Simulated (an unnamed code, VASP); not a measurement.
# One calculation of GaP, two programs

```xyz
8
Lattice="2.4620 -2.3671 0.0217 2.4620 2.3671 0.0217 -2.0107 0.0000 9.2655" Properties=species:S:1:pos:R:3 pbc="T T T"
Ga   -0.4991    0.0000    3.4011
Ga    3.4124    0.0000    5.9078
Ga    1.0077    0.0000    1.1152
Ga    1.9056    0.0000    8.1937
P     1.9483    0.0000    3.6614
P     0.9649    0.0000    5.6475
P     3.4364    0.0000    1.2863
P    -0.5231    0.0000    8.0226
```

Alike in both runs: task single point; functional PBE; k mesh 10 × 10 × 4; occupations fermi-dirac, width 0.1 eV; no spin polarisation.

```csv
,VASP,unnamed code
version,VASP 6.6.1,unnamed code
potentials or method,"VASP PAW PBE potentials, release 64 (Ga_d, P)","scalar-relativistic, plane waves, PAW"
plane-wave cutoff (eV),520,420
valence electrons in the cell,72,72
```

```tsv
	VASP	unnamed code	unnamed code less VASP
gap on the k mesh at the Fermi level (eV)	none	none	-
rms of the force components (eV/Å)	0.010	0.001	-0.0093
```

Atom by atom the forces differ by 0.011 eV/Å (rms over components). A gap of «none» marks a metal or a gap that the smearing closes.

Time and hardware:

- unnamed code: 13 s of wall time on 4 threads of an Arm Neoverse V1, started by `dft run input.yaml --threads 4 --pin off --max-ram 10240MiB --backend cpu --events-out ev --progress --plain --runs-dir out`.

Each time is that of a single run on a shared host, so it is rough. A time includes anything else that the run computed. The unnamed code was a development build.
